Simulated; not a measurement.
The guess for BaCdCl4 was made by a generator: species swapped into a database cell of CePrO4 (P4/mmm, No. 123), with Cd on the Ce sites, Ba on the Pr sites and Cl on the O sites. The dimensions are guesses.

```cif
data_structure
_symmetry_space_group_name_H-M 'P4/mmm'
_symmetry_Int_Tables_number 123
_cell_length_a 4.8021
_cell_length_b 4.8021
_cell_length_c 6.9006
_cell_angle_alpha 90.000
_cell_angle_beta 90.000
_cell_angle_gamma 90.000
_cell_volume 159.13
loop_
_atom_site_label
_atom_site_type_symbol
_atom_site_symmetry_multiplicity
_atom_site_Wyckoff_symbol
_atom_site_fract_x
_atom_site_fract_y
_atom_site_fract_z
_atom_site_occupancy
Ba1 Ba 1 d 0.50000 0.50000 0.50000 1
Cd1 Cd 1 a 0.00000 0.00000 0.00000 1
Cl1 Cl 4 i 0.50000 0.00000 0.76315 1
```

Theory: DFT PBE, scalar-relativistic, plane waves, PAW. Cutoff 420 eV, Gaussian smearing, Γ-centred meshes. Cell and atoms relax first on a coarse mesh, the cell is then made exact in the group found at 0.06 to 0.08 Å, and last on a converged mesh; the steps can't lower the symmetry of their start. No spin polarisation.

A guess keeps its type if space group and coordination stay and the shape of the cell changes little (axis ratios within about 15 %, angles within 6°); the volume may change.

**Question.** Does it keep its structure type, or change into something else?

**Answer.** It keeps its type. The symmetry stays P4/mmm (No. 123). The volume per atom grows by 7.6 %, from 26.5 to 28.5 Å³. The shortest distance goes from 2.90 Å (Cd–Cl) to 2.93 Å (Cd–Cl). The ratio c/a of the conventional cell changes by a factor of 1.01. Counting neighbours within 15 % of an atom's shortest distance, the start has Ba 8, Cd 8, Cl 5 and the end Ba 8, Cd 8, Cl 5.

The last run used a 6×6×4 mesh (in the run's order of axes) for its 6-atom cell and Gaussian smearing of 0.02 eV. Symmetry constrained the relaxation, so the result can be a saddle point. Another cell of the same search, in I-42m, lies 117 meV/atom lower, so this cell isn't the stable form at this level.

Run times: 3 of the runs behind this (PBE cell relaxation; inputs of 6 atoms) needed 9.2 to 74 s of wall time each, on one thread of Arm Neoverse V2. Launch command: `dft run input.yaml --threads 1 --pin off --max-ram 2560MiB --backend cpu --events-out ev --progress --plain --runs-dir out`. The hosts were shared, and the program was a development build.
